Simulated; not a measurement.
A relaxation of cell and atoms of BN (zincblende) with the program, at the level PBEsol. It starts from a supercell of the PBEsol minimum, slightly strained and with each coordinate displaced at random by about 0.1 Å.

```yaml
crystal:
  lattice:
    - [0.0007647918, 1.7853503631, 1.8339767133]
    - [3.6044672903, -0.0210660727, 3.6905490829]
    - [3.5682653114, 3.5570944036, 0.0151359062]
  atoms:
    - { symbol: B, position: [-0.0766075997, 0.0031203305, 0.0222651889] }
    - { symbol: "N", position: [0.2129434398, 0.1324188748, 0.1357519013] }
    - { symbol: B, position: [-0.0150423164, -0.0027223414, 0.506210826] }
    - { symbol: "N", position: [0.2199899924, 0.1213115356, 0.6410010716] }
    - { symbol: B, position: [-0.0200962129, 0.5094578754, 0.0387786472] }
    - { symbol: "N", position: [0.2259895984, 0.6449201933, 0.0929055408] }
    - { symbol: B, position: [-0.0256968086, 0.5054734669, 0.5007169604] }
    - { symbol: "N", position: [0.1757487782, 0.6523554381, 0.641129858] }
kpoints:
  mp_grid: { grid: [8, 8, 8] }
hamiltonian:
  xc: pbesol
scf:
  occupations: { method: fermi_dirac, width: 0.05 }
relax:
  f_tol: 0.01
  cell: {}
  max_steps: 120
```

The trajectory has 7 recorded frames, each with positions in Å and forces in eV/Å. The last, and any step after a large change of cell, is solved on a basis re-selected at its cell; pressure is positive in compression.

Step 1: energy 0.0 meV/atom from step 1, largest force component 7.290 eV/Å, pressure +8.62 GPa
```xyz
8
Lattice="0.0008 1.7853 1.8340 3.6045 -0.0211 3.6905 3.5683 3.5571 0.0151" Properties=species:S:1:pos:R:3:forces:R:3 pbc="T T T"
B     0.0906   -0.0576   -0.1286   -1.2369   -0.2994    3.3297
N     0.9619    0.8603    0.8813    0.8769   -0.4071   -0.9684
B     1.7965    1.7738   -0.0300    2.4928   -0.4714   -0.1348
N     2.7247    2.6703    0.8609    1.0118   -2.0225    1.6692
B     1.9747    0.0913    1.8439   -6.2467   -6.2660   -3.4675
N     2.6563    0.7204    2.7960    6.6342    7.2895    1.0453
B     3.6086    1.7246    1.8259    2.0794    0.4691   -0.9264
N     4.6392    2.5806    2.7396   -5.6116    1.7077   -0.5471
```

Step 2: energy -228.0 meV/atom from step 1, largest force component 3.060 eV/Å, pressure -2.15 GPa
```xyz
8
Lattice="-0.0113 1.8086 1.8209 3.5818 0.0017 3.6181 3.6080 3.6190 -0.0236" Properties=species:S:1:pos:R:3:forces:R:3 pbc="T T T"
B     0.0753   -0.0658   -0.0697   -0.4783    0.6266    1.2147
N     0.9612    0.8947    0.8670    0.3265   -1.0984   -0.2476
B     1.8360    1.7952   -0.0581    1.2084   -0.5771    0.3470
N     2.7528    2.6831    0.8494    0.4303   -0.2524    0.2090
B     1.9093    0.0367    1.8004   -2.4998   -2.8094   -1.4870
N     2.7231    0.8168    2.6842    2.1595    3.0599    0.6514
B     3.6589    1.7819    1.7445    0.1503   -0.3769    0.2114
N     4.5720    2.6554    2.6762   -1.2969    1.4278   -0.8988
```

Question: Estimate where the relaxation ends.

Answer:
Step 3: energy -281.1 meV/atom from step 1, largest force component 0.031 eV/Å, pressure -0.14 GPa
```xyz
8
Lattice="-0.0003 1.8017 1.8043 3.6043 -0.0022 3.6102 3.6029 3.6035 -0.0008" Properties=species:S:1:pos:R:3:forces:R:3 pbc="T T T"
B     0.0657   -0.0327   -0.0382   -0.0152   -0.0023   -0.0138
N     0.9660    0.8676    0.8636    0.0130    0.0066    0.0134
B     1.8669    1.7689   -0.0387   -0.0066    0.0066   -0.0040
N     2.7675    2.6698    0.8633    0.0073   -0.0096    0.0067
B     1.8677   -0.0337    1.7675   -0.0099   -0.0041   -0.0309
N     2.7681    0.8667    2.6684    0.0125    0.0019    0.0297
B     3.6687    1.7676    1.7665    0.0093    0.0138   -0.0095
N     4.5700    2.6687    2.6685   -0.0103   -0.0127    0.0082
```

Step 4: energy -281.2 meV/atom from step 1, largest force component 0.001 eV/Å, pressure 0.00 GPa
```xyz
8
Lattice="0.0000 1.8025 1.8034 3.6054 -0.0003 3.6072 3.6048 3.6047 0.0002" Properties=species:S:1:pos:R:3:forces:R:3 pbc="T T T"
B     0.0654   -0.0327   -0.0384    0.0006    0.0001    0.0006
N     0.9667    0.8684    0.8635   -0.0006    0.0002   -0.0007
B     1.8678    1.7696   -0.0382    0.0005   -0.0003    0.0005
N     2.7691    2.6708    0.8636   -0.0005    0.0001   -0.0004
B     1.8681   -0.0329    1.7652    0.0001   -0.0005    0.0006
N     2.7693    0.8683    2.6670    0.0001    0.0005   -0.0007
B     3.6705    1.7695    1.7653    0.0003   -0.0006    0.0005
N     4.5717    2.6706    2.6671   -0.0006    0.0005   -0.0004
```

Step 5: energy -281.1 meV/atom from step 1, largest force component 0.001 eV/Å, pressure 0.00 GPa
```xyz
8
Lattice="0.0000 1.8025 1.8034 3.6054 -0.0003 3.6072 3.6048 3.6047 0.0002" Properties=species:S:1:pos:R:3:forces:R:3 pbc="T T T"
B     0.0654   -0.0327   -0.0384    0.0005    0.0006    0.0001
N     0.9667    0.8684    0.8635   -0.0005   -0.0004   -0.0001
B     1.8678    1.7696   -0.0382    0.0006    0.0003   -0.0001
N     2.7691    2.6708    0.8636   -0.0005   -0.0003    0.0001
B     1.8681   -0.0329    1.7652    0.0001    0.0000    0.0000
N     2.7693    0.8683    2.6670   -0.0001   -0.0001    0.0000
B     3.6705    1.7695    1.7653    0.0003    0.0000   -0.0001
N     4.5717    2.6706    2.6671   -0.0003    0.0000    0.0001
```

Step 6: energy -281.1 meV/atom from step 1, largest force component 0.000 eV/Å, pressure 0.00 GPa
```xyz
8
Lattice="0.0000 1.8028 1.8029 3.6056 0.0000 3.6057 3.6056 3.6057 0.0000" Properties=species:S:1:pos:R:3:forces:R:3 pbc="T T T"
B     0.0654   -0.0327   -0.0383    0.0001    0.0001    0.0000
N     0.9668    0.8687    0.8631    0.0000   -0.0001    0.0000
B     1.8682    1.7701   -0.0383    0.0000    0.0000    0.0001
N     2.7696    2.6715    0.8631    0.0000    0.0000   -0.0001
B     1.8682   -0.0327    1.7645    0.0001    0.0001    0.0001
N     2.7696    0.8687    2.6660   -0.0001   -0.0001   -0.0001
B     3.6710    1.7701    1.7645    0.0000    0.0000    0.0001
N     4.5724    2.6715    2.6660    0.0001    0.0000   -0.0001
```

Step 7: energy -281.1 meV/atom from step 1, largest force component 0.000 eV/Å, pressure 0.00 GPa
```xyz
8
Lattice="0.0000 1.8028 1.8029 3.6056 0.0000 3.6057 3.6056 3.6057 0.0000" Properties=species:S:1:pos:R:3:forces:R:3 pbc="T T T"
B     0.0654   -0.0327   -0.0383    0.0000    0.0001    0.0000
N     0.9668    0.8687    0.8631    0.0000   -0.0001    0.0000
B     1.8682    1.7701   -0.0383    0.0000    0.0000    0.0000
N     2.7696    2.6715    0.8631    0.0000    0.0000    0.0000
B     1.8682   -0.0327    1.7645    0.0001    0.0001    0.0001
N     2.7696    0.8687    2.6660   -0.0001   -0.0001    0.0000
B     3.6710    1.7701    1.7645    0.0000    0.0000    0.0000
N     4.5724    2.6715    2.6660    0.0001    0.0000    0.0000
```

The walk took 5 steps and changed the volume by -0.4 %. The last SCF, on a fresh basis, lies 281 meV an atom below the first. Final cell: it is cubic, F-43m (No. 216); a = 3.606 Å in the conventional setting, 5.86 Å³ an atom. Around B lie 4 N at 1.56 Å; around N lie 4 B at 1.56 Å.

Run as `dft run input.yaml --threads 2 --pin off --max-ram 2211MiB --backend cpu --events-out ev --progress --plain --runs-dir out`. It took 2.4 min on 2 threads of Intel(R) Xeon(R) Processor @ 2.50GHz (Skylake/Cascade Lake), with other jobs on the host; peak host memory 0.61 GiB.

Spin-unpolarised throughout; all numbers are computed.
